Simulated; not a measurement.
Below is a relaxed structure of Al₆O. The cell was found from a structure generator's guess, not taken from experiment.

These are results of DFT PBE, scalar-relativistic, plane waves, PAW, not measurements. Cutoff 420 eV, Γ-centred mesh, Gaussian smearing, no spin polarisation.

```
Al O
1.0
    -3.36366    3.36366    2.71773
     3.36366   -3.36366    2.71773
     3.36366    3.36366   -2.71773
Al O
6 1
Direct
  0.29196 0.70804 0.00000
  0.70804 0.29196 0.00000
  0.29196 0.29196 0.58392
  0.70804 0.70804 0.41608
  0.75000 0.25000 0.50000
  0.25000 0.75000 0.50000
  0.50000 0.50000 0.00000
```

The zero of energy is the elements' standard structures at the same level (O₂ as a molecule); no fitted shifts are applied.

Q: Find its symmetry and describe it.

A: I4/mmm (No. 139). Conventional cell: a = 6.727 Å, c = 5.435 Å. Around Al on a site of symmetry m2m lie 1 O at 1.98 Å and 8 Al at 2.77–2.83 Å; around Al on a site of symmetry -4m2 lie 10 Al at 2.72–2.77 Å; around O lie 4 Al at 1.98 Å.

Q: What is its formation energy per atom?

A: −0.41 eV/atom.

Q: Is it a metal?

A: Yes, bands cross the Fermi level on the 8×8×8 mesh.

The last run used an 8×8×8 mesh for its 7-atom cell and Gaussian smearing of 0.10 eV. Symmetry constrained the relaxation, so the result can be a saddle point. Another cell of the same search, in P3m1, lies 172 meV/atom lower, so this cell isn't the stable form at this level.

Wall time of the runs with 7 atoms in the input, where recorded: PBE single point (2 runs), 4.3 to 4.6 s each; PBE cell relaxation (3 runs), 16 to 29 s each. They ran on one thread of Intel Xeon 6975P-C (Granite Rapids). The times give a sense of scale, and aren't a controlled comparison. The hosts were shared, and the program was a development build.
